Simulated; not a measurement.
The guess for TmGa3Hg3As2N4 was proposed by analogy with related compounds (Pmm2, No. 25). Its size is a guess.

```cif
data_structure
_symmetry_space_group_name_H-M 'P 1'
_symmetry_Int_Tables_number 1
_cell_length_a 3.7000
_cell_length_b 3.7000
_cell_length_c 17.4000
_cell_angle_alpha 90.000
_cell_angle_beta 90.000
_cell_angle_gamma 90.000
_cell_volume 238.21
loop_
_atom_site_label
_atom_site_type_symbol
_atom_site_fract_x
_atom_site_fract_y
_atom_site_fract_z
_atom_site_occupancy
Tm1 Tm 0.50000 0.00000 0.64000 1
Ga1 Ga 0.00000 0.50000 0.49500 1
Ga2 Ga 0.00000 0.50000 0.78500 1
Ga3 Ga 0.50000 0.00000 0.89500 1
Hg1 Hg 0.50000 0.00000 0.36000 1
Hg2 Hg 0.00000 0.50000 0.12000 1
Hg3 Hg 0.50000 0.00000 0.12000 1
As1 As 0.00000 0.00000 0.00000 1
As2 As 0.50000 0.50000 0.24000 1
N1 N 0.00000 0.00000 0.44000 1
N2 N 0.50000 0.50000 0.55000 1
N3 N 0.50000 0.50000 0.84000 1
N4 N 0.00000 0.00000 0.73000 1
```

The calculation used DFT PBE, scalar-relativistic, plane waves, PAW, and for the lanthanide a 4f-in-core norm-conserving potential. Cutoff 690 eV, Gaussian smearing, Γ-centred meshes. Cell and atoms relax first on a coarse mesh, the cell is then made exact in the group found at 0.06 to 0.08 Å, and last on a converged mesh; the steps can't lower the symmetry of their start. No spin polarisation.

A guess keeps its type if space group and coordination stay and the shape of the cell changes little (axis ratios within about 15 %, angles within 6°); the volume may change.

**Question.** Does it keep its structure type, or change into something else?

**Answer.** It doesn't keep its type. The symmetry stays Pmm2 (No. 25). The volume per atom grows by 2.9 %, from 18.3 to 18.8 Å³. The shortest distance goes from 2.08 Å (Ga–N) to 1.94 Å (Ga–N). Counting neighbours within 15 % of an atom's shortest distance, the start has As 6, Ga 2/4, Hg 2/8, N 2/4, Tm 4 and the end As 2/4, Ga 2/4, Hg 2/10, N 2/4, Tm 4. In detail, at the end Tm is surrounded by 4 N at 2.15–2.19 Å; Ga on its first site is surrounded by 4 N at 1.94–2.02 Å; Hg on its first site has 2 N at 2.27 Å and 2 As at 2.76 Å; As on its first site is surrounded by 2 Ga at 2.53 Å, 4 As at 3.27–3.30 Å and 2 Hg at 3.68 Å; N on its first site has 2 Ga at 1.94 Å and 2 Hg at 2.27 Å; 8 more sites not described.

```xyz
13
Lattice="3.2654 0.0000 0.0000 0.0000 3.2978 0.0000 0.0000 0.0000 22.7543" Properties=species:S:1:pos:R:3 pbc="T T T"
Tm    0.0000    1.6489    8.2994
Ga    1.6327    0.0000   10.8546
Ga    1.6327    0.0000    5.7625
Ga    0.0000    1.6489    3.5070
Hg    0.0000    1.6489   13.4730
Hg    1.6327    0.0000   21.0399
Hg    0.0000    1.6489   18.3437
As    0.0000    0.0000    1.5828
As    1.6327    1.6489   15.6956
N     0.0000    0.0000   11.9095
N     1.6327    1.6489    9.6941
N     1.6327    1.6489    4.6135
N     0.0000    0.0000    6.8581
```

Energies over the elements count from the elements' standard structures at the same level (N₂ as a molecule), with no fitted energy shifts. The references include crystalline Hg.

**Question.** At what energy does it end?

**Answer.** −0.13 eV/atom. Whether it is stable depends on the other phases of the system, which aren't compared here.

The last run used a 10×10×2 mesh (in the run's order of axes) for its 13-atom cell and Gaussian smearing of 0.10 eV. Weakly bound directions are ill-defined at this level, which has no dispersion term. These runs have no spin–orbit coupling, which can matter for Hg. The reference form of As is held partly by dispersion forces, which this level lacks. Symmetry constrained the relaxation, so the result can be a saddle point.

The lanthanide is trivalent by construction, without f bands, f moments or other valences. The reference runs of the other elements, and any phases without the lanthanide, used 420 eV, which shifts energies against them by under 10 meV/atom. The lanthanide's reference is the lowest of its hcp, dhcp and fcc cells.

In counts of neighbours, a slash parts the counts of unlike sites.

Time and hardware: 3 of the runs behind this (PBE cell relaxation; inputs of 13 atoms) needed 3.6 to 22 min of wall time each, on one thread of Intel Xeon 6975P-C (Granite Rapids). Launch command: `dft run input.yaml --threads 1 --pin off --max-ram 2816MiB --backend cpu --events-out ev --progress --plain --runs-dir out`. The hosts were shared, so the times are rough. The program was a development build.
